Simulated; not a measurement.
**SrC2 (CaC2 type): exact exchange against the cheap answer**

The task here is to estimate one member of a computed series from the others.

Computed with an electronic-structure code (DFT at several levels, plane waves, PAW, unless a step's input says otherwise).

1 further run of the same task is left out (set aside as unsound or not needed). Runs told in other sessions of the task aren't counted.

## Starting point

The structure is tetragonal, space group I4/mmm (No. 139). The conventional cell has a = 4.107 Å, b = 4.107 Å, c = 6.792 Å, α = 90.00°, β = 90.00°, γ = 90.00°. Sr (site symmetry 4/mmm) is surrounded by 10 C at 2.77 to 2.97 Å. C (site symmetry 4mm) is surrounded by 1 C at 1.26 Å.

As a file:

```cif
data_structure
_symmetry_space_group_name_H-M 'P 1'
_symmetry_Int_Tables_number 1
_cell_length_a 4.4680
_cell_length_b 4.4680
_cell_length_c 4.4680
_cell_angle_alpha 125.285
_cell_angle_beta 125.285
_cell_angle_gamma 81.067
_cell_volume 57.27
loop_
_atom_site_label
_atom_site_type_symbol
_atom_site_fract_x
_atom_site_fract_y
_atom_site_fract_z
_atom_site_occupancy
Sr1 Sr 0.00000 0.00000 0.00000 1
C1 C 0.40719 0.40719 0.00000 1
C2 C 0.59281 0.59281 0.00000 1
```

At PBE, an earlier run found 0.49 GPa for this cell of 19.088 Å³/atom (8×8×8 mesh), gap on the mesh 1.66 eV.

All runs below keep this geometry.

Levels to run, all on a 4×4×4 mesh: PBE; PBE0 form (fraction 1/ε∞); r²SCAN50; Hartree–Fock; PBE0. Hardware: 4 threads of Arm Neoverse V1, shared host.

Set-up of the first run:

File input.yaml:

```yaml
crystal:
  lattice:
    - [-2.0532612588, 2.0532612588, 3.3958198284]
    - [2.0532612588, -2.0532612588, 3.3958198284]
    - [2.0532612588, 2.0532612588, -3.3958198284]
  atoms:
    - { symbol: Sr, position: [0.0, 0.0, 0.0] }
    - { symbol: C, position: [0.4071875922, 0.4071875922, 0.0] }
    - { symbol: C, position: [0.5928124078, 0.5928124078, 0.0] }
basis:
  ecutwfc: 420
  ecutrho_ratio: 4
kpoints:
  mp_grid: { grid: [4, 4, 4] }
hamiltonian:
  xc: pbe
scf:
  occupations: { method: gaussian, width: 0.05 }
output:
  forces: true
  stress: true
  eigenvalues: true
  populations: true
  write_density: true
  write_potential: true
  elf: true
  volumetric_format: npy
```

Command:

```
$ dft run input.yaml --threads 4 --pin off --max-ram 8192MiB --backend cpu --events-out ev --progress --plain --runs-dir out
```

Among the steps run: PBE; PBE0 form (fraction 1/ε∞); r²SCAN50; Hartree–Fock; PBE0.

One of the session's tables, all rows but one given; the rest of the session is left out.

```
                    level  gap on the mesh (eV)
                      PBE                  1.69
PBE0 form (fraction 1/ε∞)                  3.94
                 r²SCAN50                     ?
             Hartree–Fock                  9.53
                     PBE0                  3.70
```

Q: Estimate the row for r²SCAN50 from the others.

**Answer.** gap on the mesh (eV): 5.80. In the column «gap on the mesh (eV)» it lies between PBE0 form (fraction 1/ε∞) (3.94) and Hartree–Fock (9.53).

Against 1.69 eV at PBE, the runs with exact exchange give 3.70 (PBE0) to 9.53 eV (Hartree–Fock). The cutoffs differ: 500 eV for r²SCAN50, 420 eV otherwise. Gaps are over this coarse mesh alone, and total energies of different levels can't be compared. The program warned that the SCF threshold is loose for the stress of this hybrid run.

Limits of these values: Warnings in the runs' records: stress exchange threshold loose, stress scf threshold loose.

Timing: 6 timed runs behind this (inputs of 3 atoms) needed 0.48 to 14 s of wall time each (median 6.6 s), on 4 threads of Arm Neoverse V1. For example: PBE single point, 0.48 s; PBE fixed-volume relaxation, 4.2 s; PBE0 single point, 5.3 s; Hartree-Fock single point, 7.9 s; r2SCAN50 single point, 11 s. The times give a sense of scale, and aren't a controlled comparison. The machines were shared with other jobs. The program was a development build.
